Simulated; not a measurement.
An ordered 4-atom cell of MgZnO₂ on the zincblende lattice was relaxed with r2SCAN, strained in 2 ways (changes of length per length), its atoms relaxed again with r2SCAN, and run with PBE in a PAW code. Note: simulated data, non-magnetic, for a generated structure that need not be the stable one.

Isotropic +3.03 % on every length. Input:
```yaml
crystal:
  lattice:
    - [1.6626539591, 0.9599337108, 5.3950542406]
    - [-1.6626539591, 0.9599337108, 5.3950542406]
    - [0.0, -1.9198674217, 5.3950542406]
  atoms:
    - { symbol: Mg, position: [1.0012943033, 0.0012943033, 0.0012943033] }
    - { symbol: Zn, position: [0.4990883066, 0.4990883066, 0.4990883066] }
    - { symbol: O, position: [0.3742312211, 0.3742312211, 0.3742312211] }
    - { symbol: O, position: [0.8753861689, 0.8753861689, 0.8753861689] }
kpoints:
  mp_grid: { grid: [10, 10, 10] }
  band_path:
    path:
      - [0.0, 0.0, 0.0]
      - [-0.5, -0.5, -0.5]
      - [-0.5, -0.1877723587, -0.8122276413]
      - [-0.1877723587, 0.1877723587, -0.5]
      - [0.0, 0.0, -0.5]
      - [0.0, 0.3438861794, -0.3438861794]
      - [-0.3438861794, 0.0, -0.6561138206]
      - [-0.5, 0.0, -0.5]
    npoints: 1
hamiltonian:
  xc: pbe
scf:
  occupations: { method: fermi_dirac, width: 0.02 }
  n_extra_bands: 5
output:
  forces: true
  stress: true
  eigenvalues: true
```

Main results, then levels in eV from the Fermi energy at the points of the path (names of the unstrained zone, bands numbered from 0):
```
Crystal: 4 atoms, lattice volume = 51.664 Å³
Basis set: ecut = 420 eV, 1033 PW (Γ), FFT grids on a1−a3, a2−a3, a3
Symmetry: 6 space group operations
Space group: R3m (ITA 160)
k-points: 116 of 1000 (time reversal used)
Free energy (F): -6380.764902 eV
Fermi energy:    6.054283 eV
--- Forces (eV/Å), atoms counted from 1 ---
  atom   1  Mg      0.00000      0.00000      0.01670
  atom   2  Zn      0.00000      0.00000    -0.00666
  atom   3  O       0.00000      0.00000    -0.10109
  atom   4  O       0.00000      0.00000      0.09114
--- Stress (GPa, compression-positive) ---
       -5.649630       0.000000       0.000000
        0.000000      -5.649630       0.000000
        0.000000       0.000000      -5.646944
  P = ⅓ Tr σ = -5.6487 GPa (-56.487 kbar)
```
```tsv
point	band_13	band_14	band_15	band_16	band_17	band_18	band_19
Γ	-1.805	-0.967	-0.775	-0.775	0.730	5.841	7.346
T	-1.787	-1.787	-0.817	-0.817	2.688	3.804	10.121
H₂	-3.008	-2.497	-2.008	-1.888	6.281	6.442	7.098
H₀	-3.008	-2.497	-2.008	-1.888	6.281	6.442	7.098
L	-2.746	-2.228	-2.161	-1.655	5.508	5.845	7.585
S₀	-3.099	-2.483	-2.028	-1.905	6.304	6.575	7.060
S₂	-3.099	-2.483	-2.028	-1.905	6.304	6.575	7.060
F	-2.450	-2.379	-1.466	-1.422	4.644	5.376	7.147
```

The PBE gap is direct at Γ: 1.51 eV. With the atoms held, the mean pressure is -5.65 GPa (compression positive).

Epitaxial -0.4 % in the xy plane, free normal strain +0.31 %. These blocks change:
```yaml
crystal:
  lattice:
    - [1.6073020899, 0.9279762943, 5.2526182599]
    - [-1.6073020899, 0.9279762943, 5.2526182599]
    - [0.0, -1.8559525886, 5.2526182599]
  atoms:
    - { symbol: Mg, position: [1.001039991, 0.001039991, 0.001039991] }
    - { symbol: Zn, position: [0.4989324341, 0.4989324341, 0.4989324341] }
    - { symbol: O, position: [0.3740459956, 0.3740459956, 0.3740459956] }
    - { symbol: O, position: [0.8759815791, 0.8759815791, 0.8759815791] }
```

```
Crystal: 4 atoms, lattice volume = 47.007 Å³
Basis set: ecut = 420 eV, 923 PW (Γ), FFT grids on a1−a3, a2−a3, a3
Symmetry: 6 space group operations
Space group: R3m (ITA 160)
k-points: 116 of 1000 (time reversal used)
Free energy (F): -6380.779041 eV
Fermi energy:    7.345451 eV
--- Forces (eV/Å), atoms counted from 1 ---
  atom   1  Mg      0.00000      0.00000      0.02011
  atom   2  Zn      0.00000      0.00000    -0.01370
  atom   3  O       0.00000      0.00000    -0.09586
  atom   4  O       0.00000      0.00000      0.08951
--- Stress (GPa, compression-positive) ---
        6.041966       0.000000       0.000000
        0.000000       6.041966       0.000000
        0.000000       0.000000       4.770743
  P = ⅓ Tr σ = 5.6182 GPa (56.182 kbar)
```
```tsv
point	band_13	band_14	band_15	band_16	band_17	band_18	band_19
Γ	-2.144	-1.162	-0.888	-0.888	0.842	6.198	7.589
T	-2.133	-2.133	-0.929	-0.929	2.880	4.000	10.546
H₂	-3.415	-2.785	-2.346	-2.192	6.379	6.506	7.581
H₀	-3.415	-2.785	-2.346	-2.192	6.379	6.506	7.581
L	-3.142	-2.610	-2.470	-1.881	5.722	5.931	7.935
S₀	-3.495	-2.784	-2.356	-2.217	6.364	6.676	7.539
S₂	-3.495	-2.784	-2.356	-2.217	6.364	6.676	7.539
F	-2.838	-2.782	-1.740	-1.644	4.579	5.711	7.414
```

PBE gives a direct gap of 1.73 eV at Γ. With the atoms held, the mean pressure is +5.62 GPa (compression positive).

Run times: of two timed runs behind this (PBE single point; inputs of 4 atoms), the shorter took 3.2 s of wall time and the longer 3.5 s, on 4 threads (processor not recorded). Launch command: `dft run input.yaml --threads 4 --pin off --max-ram 3686MiB --backend cpu --events-out ev --progress --plain --runs-dir out`. The program was a development build.
